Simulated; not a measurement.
# Where the states of TaO$_{2}$ lie

```cif
data_structure
_symmetry_space_group_name_H-M 'P 1'
_symmetry_Int_Tables_number 1
_cell_length_a 2.9766
_cell_length_b 2.9766
_cell_length_c 6.1422
_cell_angle_alpha 90.000
_cell_angle_beta 90.000
_cell_angle_gamma 120.000
_cell_volume 47.13
loop_
_atom_site_label
_atom_site_type_symbol
_atom_site_fract_x
_atom_site_fract_y
_atom_site_fract_z
_atom_site_occupancy
Ta1 Ta 0.00000 0.00000 0.00000 1
O1 O 0.33333 0.66667 0.19225 1
O2 O 0.33333 0.66667 0.80775 1
```

The runs use the primitive cell with vectors (2.977, 0.000, 0.000), (-1.488, 2.578, 0.000), (0.000, 0.000, 6.142) Å, to which the k mesh refers.

The structure comes from a relaxation in the same program, started in the MoS2 1H type, and has space group P-6m2. Whether it is a known phase or the ground state wasn't checked.

Spin polarisation is left out, and whether a magnetic state lies lower isn't shown here.

Spin–orbit coupling is left out, though it moves levels of the heavy atoms by tenths of an eV or more.

Theory: DFT, PBE, all-electron LAPW, scalar-relativistic.

The runs use a Γ-centred 15×15×7 k mesh, Fermi–Dirac smearing of 0.03 eV, basis error target 0.5 meV/atom, no spin polarisation.

(1) Which of the resolved shells contributes most within 0.3 eV of the Fermi level?

(2) Where is the centre of the filled Ta 5d states between -14 eV and the top of the filled states?

(3) Tabulate the density of states.

## Answers

(1) Ta 5d, with 76 % of all states there; O 2p follows with 19 %.

(2) -3.53 eV from the Fermi level.

(3) States per eV and cell, averaged over 0.6 eV, from -7.0 to 4.2 eV, with energies (bin centres) from the Fermi level; empty bins are left out. The partial columns, the largest 5 alone, are projections on Löwdin-orthogonalised atomic shells (those that the program's projection atoms carry: the occupied ones and, for some elements, an empty d or f shell; other empty shells have no column), summed over atoms of an element. Weights on diffuse s and p shells depend on that basis and aren't pure angular character.
```
E (eV)  total  O 2p  Ta 5d  Ta 6s  O 2s  Ta 5p
  -6.8   1.05  0.62   0.30   0.06  0.05   0.00
  -6.2   2.76  1.68   0.84   0.13  0.06   0.01
  -5.6   2.14  1.41   0.56   0.09  0.06   0.01
  -5.0   3.55  2.60   0.68   0.06  0.14   0.03
  -4.4   2.72  2.14   0.51   0.00  0.02   0.02
  -3.8   3.91  3.40   0.39   0.00  0.02   0.04
  -3.2   0.53  0.49   0.02   0.00  0.00   0.01
  -2.6   0.24  0.22   0.01   0.00  0.01   0.00
  -2.0   3.09  2.96   0.05   0.00  0.04   0.01
  -0.2   2.18  0.39   1.70   0.02  0.01   0.01
   0.4   0.65  0.17   0.45   0.01  0.00   0.00
   1.0   0.29  0.10   0.18   0.00  0.00   0.00
   1.6   0.21  0.08   0.10   0.01  0.00   0.00
   2.8   0.17  0.01   0.15   0.00  0.00   0.00
   3.4   0.53  0.06   0.39   0.05  0.02   0.00
   4.0   2.77  0.57   1.91   0.10  0.10   0.00
```

The run behind this (3 atoms in its input) took 4.5 min (wall time) on one thread of AMD EPYC 7R43 (Zen 3), with a peak memory of 0.81 GiB. Launch command: `dft run input.yaml --threads 1 --pin off --max-ram 3072MiB --backend cpu --events-out ev --progress --plain --runs-dir out`. The host was shared, and the program was a development build.
